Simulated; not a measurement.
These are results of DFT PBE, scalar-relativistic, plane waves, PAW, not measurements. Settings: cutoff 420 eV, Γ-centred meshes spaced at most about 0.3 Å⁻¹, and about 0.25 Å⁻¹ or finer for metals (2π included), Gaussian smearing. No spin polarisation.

Temperature and zero-point effects are left out.

Two relaxed structures of BC₅:

1.

```xyz
6
Lattice="3.6104 0.0000 0.0000 -1.8052 3.1267 0.0000 0.0000 0.0000 5.0298" Properties=species:S:1:pos:R:3 pbc="T T T"
B     0.0000    0.0000    0.0000
C     1.1725    0.0000    2.5149
C    -0.5862    1.0154    2.5149
C     1.2189    2.1113    2.5149
C     0.0000    0.0000    3.5407
C     0.0000    0.0000    1.4891
```

2.

```xyz
6
Lattice="1.7271 -4.2766 0.0000 1.7271 4.2766 0.0000 0.0000 0.0000 4.8732" Properties=species:S:1:pos:R:3 pbc="T T T"
B     1.7271    0.0000    2.4366
C     2.7670    0.0000    1.1560
C     0.6872    0.0000    1.1560
C     2.7670    0.0000    3.7173
C     0.6872    0.0000    3.7173
C     1.7271    0.0000    0.0000
```

Problem. Which form is favoured at zero pressure, and by what margin per atom?

Solution. Cell 2 is lower, by 0.49 eV/atom. Cell 1 has space group P-62m (No. 189), 9.5 Å³/atom and no gap on its mesh; cell 2 has space group Cmmm (No. 65), 12.0 Å³/atom and no gap. Counting C atoms around B (those within 1.25 times the shortest such distance or 1.15 times the sum of covalent radii, 1.27 where that leaves under three), cell 1 has B 2 and cell 2 has B 4. Cell 1 holds C–C units of three or more atoms (shortest 1.56 Å); cell 2 holds C–C chains (shortest 1.37 Å). Even the lower one lies +1.49 eV/atom against the reference forms of the elements (uncorrected), so neither is stable at this level. Both come from invented guesses.

No dispersion correction is applied, so the spacing and binding between layers, chains or molecules are poorly described (P-62m, Cmmm), and this can change margins and order among such cells. In P-62m, Cmmm an odd number of electrons in the primitive cell allows no gap without spin; a larger cell or a magnetic state could open one. Cells relaxed within their symmetry can be saddle points.
